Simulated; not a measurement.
An input:

```yaml
crystal:
  lattice:
    - [4.5188008142, 0.0, 0.0]
    - [-2.2594004071, 3.9133962997, 0.0]
    - [0.0, 0.0, 2.7958519765]
  atoms:
    - { symbol: Al, position: [1.0, 1.0, 0.0] }
    - { symbol: Al, position: [0.3333333333, 0.6666666667, 0.5] }
    - { symbol: Al, position: [0.6666666667, 0.3333333333, 0.5] }
hamiltonian:
  xc: lda
  pseudopotentials:
    kind: paw
    paw:
      Al: "pseudopotentials/Al.paw"
basis:
  ecutwfc: 420
  fft_grid_basis: typed
kpoints:
  mp_grid: { grid: [11, 11, 15], shift: [0, 0, 0] }
magnetization:
  spin_polarized: false
scf:
  occupations: { method: fermi_dirac, width: 0.1 }
```

and its output:

```
Warning: the record states the generating functional pbe (its physics header spells it `PBE`), which answers neither for hamiltonian.xc's functional nor for the lda family's — results may be inconsistent (PPs are generated against a specific XC)
Engine: dft, aarch64-unknown-linux-gnu
Pseudopotentials: kind: paw
Pseudopotential: Al, paw, valence charge 3, recommended cutoff 420 eV (normal) 
Functional definition: SPW92
  exchange = slater_x
  correlation = pw_c
Crystal: 3 atoms, lattice volume = 49.441 Å³
Basis set: ecut = 420 eV, 951 PW (Γ)
Bands: 9, of which v1, the nominal top of the filled ones, is band 5 counted from 1 (4 counted from 0)
Symmetry: 24 space group operations
Space group: P6/mmm (ITA 191), of the structure as read, at distance tolerance 3.7e-5 Å
k-points: 128 of 1815
Non-local potential: Al, projectors of the file, l = 0: 2, l = 1: 2, l = 2: 1
PAW form: soft (Blöchl's): semilocal exchange-correlation on the pseudo side does not see the compensation charge
PAW frozen core: Al, regenerated for the run's functional, and the local potential with it (the file was generated under x = pbe(κ = 0.804, μ = 0.2195149727645171), c = pbe(β = 0.06672455060314922))
PAW one-centre angular grid: Al, 110 points (default); XC on 64 Gauss nodes
Initial density: superposition of atomic densities (neutral atoms: chi_scale 0, normalization atom), corrected by the library's trained network
Initial wavefunctions: pseudopotential atomic-orbital guess
Functional: x = slater, c = lda
SCF iter   1: F=—  HF=-1538.300193 eV  |F-HF|=—  |Δ(HF+E_count)|=         —  Δρ=3.35e-3  dr2=5.39e-3  ethr=1.77e-3  ⟨swp⟩=5.9  Hψ=9381  notcnv=0
SCF iter   2: F=—  HF=-1538.298913 eV  |F-HF|=—  |Δ(HF+E_count)|=   1.28e-3  Δρ=2.05e-3  dr2=2.12e-3  ethr=5.99e-5  ⟨swp⟩=1.0  Hψ=2180  notcnv=0
SCF iter   3: F=—  HF=-1538.298142 eV  |F-HF|=—  |Δ(HF+E_count)|=   7.71e-4  Δρ=1.57e-4  dr2=2.40e-5  ethr=2.35e-5  ⟨swp⟩=2.0  Hψ=1703  notcnv=0
SCF iter   4: F=—  HF=-1538.298136 eV  |F-HF|=—  |Δ(HF+E_count)|=   5.23e-6  Δρ=1.05e-4  dr2=1.79e-5  ethr=2.67e-7  ⟨swp⟩=2.0  Hψ=1681  notcnv=0
SCF iter   5: F=—  HF=-1538.298131 eV  |F-HF|=—  |Δ(HF+E_count)|=   5.45e-6  Δρ=3.52e-5  dr2=1.93e-6  ethr=1.99e-7  ⟨swp⟩=1.6  Hψ=1485  notcnv=0
SCF iter   6: F=—  HF=-1538.298130 eV  |F-HF|=—  |Δ(HF+E_count)|=   6.11e-7  Δρ=8.81e-6  dr2=1.17e-7  ethr=2.14e-8  ⟨swp⟩=2.0  Hψ=1612  notcnv=0
SCF iter   7: F=-1538.298130 eV  HF=-1538.298130 eV  |F-HF|=1.75e-9  |Δ(HF+E_count)|=   4.15e-8  Δρ=1.20e-6  dr2=2.18e-9  ethr=1.11e-9  ⟨swp⟩=1.9  Hψ=2065  notcnv=0
SCF 1 converged in 7 iterations: F = -1538.298130 eV  dr2 = 2.18e-9
SCF converged after 7 iterations
Free energy (F): -1538.298130 eV
Harris-Foulkes:  -1538.298130 eV  (|F-HF|=1.75e-9)
Internal energy: -1538.257816 eV  (E = F + TS)
E sigma→0 (E₀):  -1538.277973 eV
Entropy (-TS):   -0.040315 eV (-13.438 meV/atom)
Fermi energy:    7.711677 eV
--- Per-component energies (eV) ---
  E_band       = 30.099464
  E_kinetic    = 68.691316
  E_local      = 27.091622  (includes V_loc(G=0)·N_el)
  E_nonlocal   = 33.635231
  E_hartree    = 0.346039
  E_xc         = -118.096206
  E_vxc        = -87.947247  (∫ρ·V_xc dr)
  E_paw        = -1329.859711  (= ΣΔE_a)
  E_vpaw       = -12.063527  (= ΣTr[D̂ρ^β])
  E_aug_tail   = -0.000011  (compensation charges beyond the density's cutoff)
  E_ewald      = -220.233244
  E_core_change = 0.167150  (= ΣΔE_core)
  E_smearing   = -0.040315  (= −TS)
  E_closure    = -0.000000  (closes the sum)
  Σ components = -1538.298130   (vs F -1538.298130, Δ=0.00e0)
```

Timing: the run behind this (3 atoms in its input) took 1.4 s of wall time on 2 threads (processor not recorded). The program was a development build.
